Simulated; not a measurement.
Runs of the program on CuO. The structure is tetragonal, space group P4_2/mmc (No. 131). Conventional cell: a = 3.422 Å, b = 3.422 Å, c = 4.260 Å, α = 90.00°, β = 90.00°, γ = 90.00°. Cu (site symmetry mmm) is surrounded by 4 O at 2.02 Å. O (site symmetry -4m2) is surrounded by 4 Cu at 2.02 Å and 2 O at 2.13 Å. Measurements of this composition are mostly on another form, of space group No. 15.

```tsv
task	level	cell	k mesh	cutoff (eV)	share of exact exchange	target pressure (GPa)	mesh quality	gap on the mesh (eV)	pressure (GPa)
single point	r2SCAN0 form with a typed share of exact exchange	as given	5 × 5 × 4	500	0.1	-	coarse	none	-8.2
single point	r2SCAN0 form with a typed share of exact exchange	as given	5 × 5 × 4	500	0.5	-	coarse	none	-9.5
relaxation of cell and atoms	PBE	relaxed to 2 GPa	8 × 8 × 6	420	-	2	not flagged	none	2.0
relaxation of cell and atoms	PBE	relaxed to 5 GPa	8 × 8 × 6	420	-	5	not flagged	none	5.0
single point	r2SCAN0 form with a typed share of exact exchange	as given	5 × 5 × 4	500	0.15	-	coarse	none	-8.5
single point	r2SCAN0 form with a typed share of exact exchange	as given	5 × 5 × 4	500	0	-	coarse	none	(b)
relaxation of cell and atoms	PBE	relaxed	8 × 8 × 6	420	-	0	not flagged	none	0.0
single point	r2SCAN0 form with a typed share of exact exchange	as given	5 × 5 × 4	500	0.35	-	coarse	none	(a)
```

Alike in all rows: potentials or basis built-in PAW; no spin polarisation; smearing fermi-dirac 0.05 eV.

Question: Fill in the values left out.

Answer: (a) -9.2; (b) -7.7.

Caveats: some runs use coarse meshes; the run has no spin polarisation; the PAW data sets come from PBE, with cores solved anew for the run's functional, which leaves a small shift of forces and pressure (some runs); the thresholds are loose for stress (some runs); the plane-wave basis is chosen anew once the cell has moved, so the energies of steps on either side of that aren't comparable (some runs); semilocal functionals often make such compounds metallic where correlation or magnetic order opens a gap, which also shifts bond lengths (some runs).

A gap of «none» marks a metal or a gap under the smearing width.

Timing: 8 timed runs behind this (inputs of 4 atoms) took 1.9 to 77 s of wall time each (median 39 s), on 2 threads of Arm Neoverse V2. Launch command: `dft run input.yaml --threads 2 --pin off --max-ram 5632MiB --backend cpu --events-out ev --progress --plain --runs-dir out`. The hosts were shared, and the program was a development build.
